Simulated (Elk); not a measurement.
A metal with nuclear charge 79.00 (Au)

Elk 11.2.3 (with local patches), all-electron APW+lo, PBE, scalar-relativistic bands, R·Kmax = 7.5, lmax = 8, energies extrapolated to zero smearing, Fermi–Dirac smearing of 0.082 eV, spheres of 2.51 bohr, meshes bcc 17×17×17, fcc 16×16×16, hcp 15×15×8; all structures at 16.88 Å³/atom, hcp at c/a = 1.62. For eight real non-magnetic metals such differences agreed with a second LAPW code within 2 meV/atom on the same meshes, but the meshes themselves leave up to 10 meV/atom. N(EF) comes from the interpolated density of states. The volume was set, not relaxed.

Which structure is lowest at this volume?

fcc, 11 meV/atom below hcp:

```csv
structure,"E − E(bcc, no spin) (meV/atom)","N(EF), interpolated DOS (states/eV/atom)"
bcc,0.0,0.29
fcc,-25.9,0.29
hcp,-14.6,0.30
```

Run times: 3 timed runs behind this took 21 to 53 s of wall time each, on one thread of Intel Xeon 6975P-C (Granite Rapids). Launch command: `OMP_NUM_THREADS=1 elk`. The hosts were shared with other jobs, which can slow a run.
